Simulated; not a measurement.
Level of theory: DFT PBE, scalar-relativistic, plane waves, PAW. All cells share a 420 eV cutoff and Γ-centred k meshes spaced at most about 0.3 Å⁻¹ (2π included). No spin polarisation.

All energies are static (0 K, no zero-point motion).

Two relaxed structures of MgCd5S6:

A.

```cif
data_structure
_symmetry_space_group_name_H-M 'P-4m2'
_symmetry_Int_Tables_number 115
_cell_length_a 4.1680
_cell_length_b 4.1680
_cell_length_c 17.6201
_cell_angle_alpha 90.000
_cell_angle_beta 90.000
_cell_angle_gamma 90.000
_cell_volume 306.10
loop_
_atom_site_label
_atom_site_type_symbol
_atom_site_symmetry_multiplicity
_atom_site_Wyckoff_symbol
_atom_site_fract_x
_atom_site_fract_y
_atom_site_fract_z
_atom_site_occupancy
Mg1 Mg 1 b 0.50000 0.50000 0.00000 1
Cd1 Cd 2 e 0.00000 0.00000 0.83891 1
Cd2 Cd 2 f 0.50000 0.50000 0.33055 1
Cd3 Cd 1 d 0.00000 0.00000 0.50000 1
S1 S 2 g 0.50000 0.00000 0.07610 1
S2 S 2 g 0.00000 0.50000 0.24585 1
S3 S 2 g 0.50000 0.00000 0.41528 1
```

B.

```cif
data_structure
_symmetry_space_group_name_H-M 'P4/mmm'
_symmetry_Int_Tables_number 123
_cell_length_a 3.8583
_cell_length_b 3.8583
_cell_length_c 16.3885
_cell_angle_alpha 90.000
_cell_angle_beta 90.000
_cell_angle_gamma 90.000
_cell_volume 243.96
loop_
_atom_site_label
_atom_site_type_symbol
_atom_site_symmetry_multiplicity
_atom_site_Wyckoff_symbol
_atom_site_fract_x
_atom_site_fract_y
_atom_site_fract_z
_atom_site_occupancy
Mg1 Mg 1 d 0.50000 0.50000 0.50000 1
Cd1 Cd 1 a 0.00000 0.00000 0.00000 1
Cd2 Cd 2 h 0.50000 0.50000 0.83099 1
Cd3 Cd 2 g 0.00000 0.00000 0.66414 1
S1 S 2 g 0.00000 0.00000 0.83158 1
S2 S 2 h 0.50000 0.50000 0.66156 1
S3 S 1 b 0.00000 0.00000 0.50000 1
S4 S 1 c 0.50000 0.50000 0.00000 1
```

Question: Which form is favoured at zero pressure, and by what margin per atom?

Answer: A is lower, by 120 meV/atom. A has Mg and Cd ordered on zinc blende sites, space group P-4m2 (No. 115), 25.5 Å³/atom and a gap of 1.30 eV on its mesh; B has Mg and Cd ordered on rock salt sites, space group P4/mmm (No. 123), 20.3 Å³/atom and a gap of 0.25 eV. Counting S atoms around Cd and Mg (those within 1.25 times the shortest such distance or 1.15 times the sum of covalent radii, 1.27 where that leaves under three), A has Mg 4, Cd 4 and B has Mg 6, Cd 6. The lower one is the more open, so pressure narrows the difference. In A, Mg is surrounded by 4 S at 2.48 Å; Cd on a site of symmetry 2mm is surrounded by 4 S at 2.56–2.57 Å; S on its first site is surrounded by 2 Mg at 2.48 Å and 2 Cd at 2.57 Å; 4 more sites not described. In B, around Mg lie 6 S at 2.65–2.73 Å; Cd on a site of symmetry 4/mmm is surrounded by 6 S at 2.73–2.76 Å; S on a site of symmetry 4mm is surrounded by 6 Cd at 2.73–2.76 Å; 5 more sites not described. Both come from invented guesses.

Kohn–Sham gaps at this level usually fall short of measured ones. Cells relaxed within their symmetry can be saddle points.
